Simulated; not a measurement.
A decomposition energy, worked out: In3GaAs4

Theory: DFT PBE, scalar-relativistic, plane waves, PAW. Settings: cutoff 420 eV, Γ-centred meshes spaced at most about 0.3 Å⁻¹, and about 0.25 Å⁻¹ or finer for metals (2π included), Gaussian smearing. No spin polarisation.

The zero of energy is the elements' standard structures at the same level; no fitted shifts are applied.

All energies are static (0 K, no zero-point motion). The reference form of As is held partly by dispersion forces, which this level lacks.

A trial structure of In3GaAs4 (reached from: In and Ga ordered on wurtzite sites; relaxed: space group P3m1 (No. 156), a = 4.288 Å, c = 14.136 Å) has a formation energy of -0.240 eV/atom. At its composition the lowest mixture among the elements and 9 reference phases computed alike (others may be missing) consists of these:

| phase | source | ΔE_f (eV/atom) |
| --- | --- | --- |
| GaAs (F-43m) | COD | -0.352 |
| InAs (F-43m) | COD | -0.244 |

Q: Write the balanced decomposition and find its energy per atom, per formula unit and per mole of formula units.

A: Balancing In, Ga and As gives In3GaAs4 → GaAs + 3 InAs. The left side holds 8 atoms, and the products take 2/8 (GaAs) and 6/8 (InAs) of them. The mixture therefore lies at 2/8 × (-0.352) + 6/8 × (-0.244) = -0.271 eV/atom. The reaction energy is -0.271 − (-0.240) = -0.031 eV/atom. Times 8 atoms that is -0.248 eV per In3GaAs4, and times 96.485 it is -24 kJ per mole of In3GaAs4. Decomposition is downhill, so the trial structure is unstable against this mixture.
